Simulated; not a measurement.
**Energy ranking of TaW2N4 structures**

All numbers below come from DFT PBE, scalar-relativistic, plane waves, PAW. All cells share a 420 eV cutoff and Γ-centred k meshes spaced at most about 0.3 Å⁻¹ (about 0.25 or finer for metals, 2π included). No spin polarisation.

Energies over the elements count from the elements' standard structures at the same level (N₂ as a molecule), with no fitted energy shifts.

Temperature and zero-point effects are left out. Larger cells and other orderings weren't all tried, so the list isn't exhaustive. The k mesh leaves some 4 meV/atom of noise in the energy of each metallic cell. Spin–orbit coupling, which can matter for Ta and W, is left out. A magnetic state wasn't ruled out in cells without spin, among them C2/m at 10.8 Å³/atom, C2/m at 11.3 Å³/atom, I4/mmm, Amm2, Cmmm and others.

Invented guesses were relaxed alike, and ends that match in structure were merged. ΔE counts from the first row. Coordination counts N atoms around Ta and W (those within 1.25 times the shortest such distance or 1.15 times the sum of covalent radii, 1.27 where that leaves under three; a plus sign parts nearer from farther groups). The ends were matched against large subsets of the Crystallography Open Database and the Materials Project, so a missing match doesn't prove that a structure is unreported.

```tsv
#	reached from	type and space group	atoms	Å³/atom	coordination	ΔE (meV/atom)	gap on mesh (eV)	in databases
1	a relaxed cell, shaken at random and relaxed again	C2/m (No. 12)	7	10.8	Ta 6, W 6	0	0.00	no match
2	a cell proposed by chemical analogy	C2/m (No. 12)	7	11.3	Ta 6, W 6	13	0.00	no match
3	Li2MnF4 type (I4/mmm)	I4/mmm (No. 139)	7	10.8	Ta 6, W 6	36	0.00	no match
4	a relaxed cell, shaken at random and relaxed again	Amm2 (No. 38)	7	11.1	Ta 6, W 6	77	0.00	no match
5	Li2MgBr4 type (Cmmm)	Cmmm (No. 65)	7	11.0	Ta 6, W 6	85	0.00	no match
6	a cell proposed by chemical analogy	spinel, Fd-3m (No. 227)	14	11.7	Ta 4, W 6	107	0.00	no match
7	Cr2AgS4 type (P2/m)	P2/m (No. 10)	7	11.4	Ta 6, W 6	111	0.00	no match
8	a cell proposed by chemical analogy	P6_3/mmc (No. 194)	14	12.2	Ta 6, W 3+3	152	0.00	no match
```

The lowest: Space group C2/m (No. 12), monoclinic, a = 6.107 Å, b = 5.935 Å, c = 5.162 Å, β = 126.0°. Ta is surrounded by 6 N at 2.13–2.17 Å and 8 W at 2.92–3.05 Å; around W lie 6 N at 2.09–2.15 Å, 1 W at 2.68 Å, 4 Ta at 2.92–3.05 Å and 2 W at 3.07 Å; N on a site of symmetry m is surrounded by 4 W at 2.13–2.15 Å and 1 Ta at 2.17 Å; around N on a site of symmetry -1 lie 2 W at 2.09 Å and 2 Ta at 2.13 Å. Its energy over the elements is −0.46 eV/atom. It lies below the elements, which doesn't yet make it stable against other compounds or structures. An observed structure of this formula, if there is one, may be missing.

```cif
data_structure
_symmetry_space_group_name_H-M 'P 1'
_symmetry_Int_Tables_number 1
_cell_length_a 4.2578
_cell_length_b 4.2578
_cell_length_c 5.1619
_cell_angle_alpha 114.906
_cell_angle_beta 114.906
_cell_angle_gamma 88.357
_cell_volume 75.72
loop_
_atom_site_label
_atom_site_type_symbol
_atom_site_fract_x
_atom_site_fract_y
_atom_site_fract_z
_atom_site_occupancy
Ta1 Ta 0.00000 0.00000 0.50000 1
W1 W 0.72602 0.27398 0.00000 1
W2 W 0.27398 0.72602 0.00000 1
N1 N 0.76100 0.76100 0.98233 1
N2 N 0.23900 0.23900 0.01767 1
N3 N 0.50000 0.00000 0.50000 1
N4 N 0.00000 0.50000 0.50000 1
```

The second: Space group C2/m (No. 12), monoclinic, a = 11.288 Å, b = 2.986 Å, c = 5.112 Å, β = 113.7°. Around Ta lie 6 N at 2.09–2.16 Å, 2 W at 2.81 Å and 2 Ta at 2.99 Å; W has 6 N at 2.07–2.26 Å, 2 W at 2.65 Å and 1 Ta at 2.81 Å; around N on its first site lie 3 W at 2.07–2.14 Å and 1 Ta at 2.09 Å; around N on its second site lie 2 Ta at 2.16 Å and 3 W at 2.18–2.26 Å. Counting N atoms around Ta and W, the first and the second both have Ta 6, W 6. Cells relaxed within their symmetry can be saddle points.

Space group C2/m (No. 12). a = 11.288 Å, b = 2.986 Å, c = 5.112 Å, α = 90.00°, β = 113.71°, γ = 90.00°
```csv
atom,site,symmetry,x,y,z
Ta,2a,2/m,0.0000,0.0000,0.0000
W,4i,m,0.2299,0.5000,0.6925
N,4i,m,0.1130,0.0000,0.4396
N,4i,m,0.3631,0.0000,0.0066
```

Some types were kept out of the candidates beforehand, so the set may lack a known form.
